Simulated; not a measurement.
Theory: DFT PBE, scalar-relativistic, plane waves, PAW. Settings: cutoff 420 eV, Γ-centred meshes spaced at most about 0.3 Å⁻¹, and about 0.25 Å⁻¹ or finer for metals (2π included), Gaussian smearing. No spin polarisation.

Temperature and zero-point effects are left out.

Two relaxed structures of Al3Cu2:

A.

```
CELL_PARAMETERS angstrom
2.81985 0.00000 0.00000
0.00000 2.81985 0.00000
0.00000 0.00000 9.30255
ATOMIC_POSITIONS crystal
Al 0.00000 0.00000 0.64054
Al 0.00000 0.00000 0.35946
Al 0.00000 0.00000 0.00000
Cu 0.50000 0.50000 0.81586
Cu 0.50000 0.50000 0.18414
```

B.

```
CELL_PARAMETERS angstrom
6.17352 0.00000 0.00000
0.00000 6.17352 0.00000
0.00000 0.00000 3.74578
ATOMIC_POSITIONS crystal
Al 0.00000 0.00000 0.00000
Al 0.89486 0.69374 0.50000
Al 0.10514 0.30625 0.50000
Al 0.30625 0.89486 0.50000
Al 0.69374 0.10514 0.50000
Al 0.50000 0.50000 0.50000
Cu 0.20048 0.59929 0.00000
Cu 0.40071 0.20048 0.00000
Cu 0.59929 0.79952 0.00000
Cu 0.79952 0.40071 0.00000
```

Question: Which is lower in energy, and by how much?

Answer: A is lower, by 36 meV/atom. A has space group P4/mmm (No. 123), 14.8 Å³/atom and no gap on its mesh; B has Al and Cu ordered on fcc sites, space group P4/m (No. 83), 14.3 Å³/atom and no gap. Counting all near atoms (those within 1.25 times the shortest distance at each site; a slash parts the counts of unlike sites), A has Al 9/12, Cu 12 and B has Al 12, Cu 12. The lower one is the more open, so pressure narrows the difference. In A, Al on a site of symmetry 4mm has 4 Cu at 2.58 Å, 1 Al at 2.61 Å, 4 Al at 2.82 Å and 1 Al at 3.34 Å; Al on a site of symmetry 4/mmm has 8 Cu at 2.63 Å, 4 Al at 2.82 Å and 2 Al at 3.34 Å; around Cu lie 8 Al at 2.58–2.63 Å and 4 Cu at 2.82 Å. In B, around Al on a site of symmetry 4/m lie 8 Al at 2.74 Å and 4 Cu at 2.77 Å; Al on a site of symmetry m is surrounded by 6 Cu at 2.67–2.72 Å and 6 Al at 2.72–2.83 Å; around Cu lie 9 Al at 2.67–2.77 Å and 3 Cu at 2.75–2.76 Å; 1 more site not described. Both come from invented guesses. The lowest form computed isn't among them: it has space group P-3m1 (No. 164), 15.0 Å³/atom, is reached from a Materials Project cell and lies 39 meV/atom below the best shown.

Cells relaxed within their symmetry can be saddle points. Some structure types and database cells were kept out of the candidates from the start, so a known form may be missing.
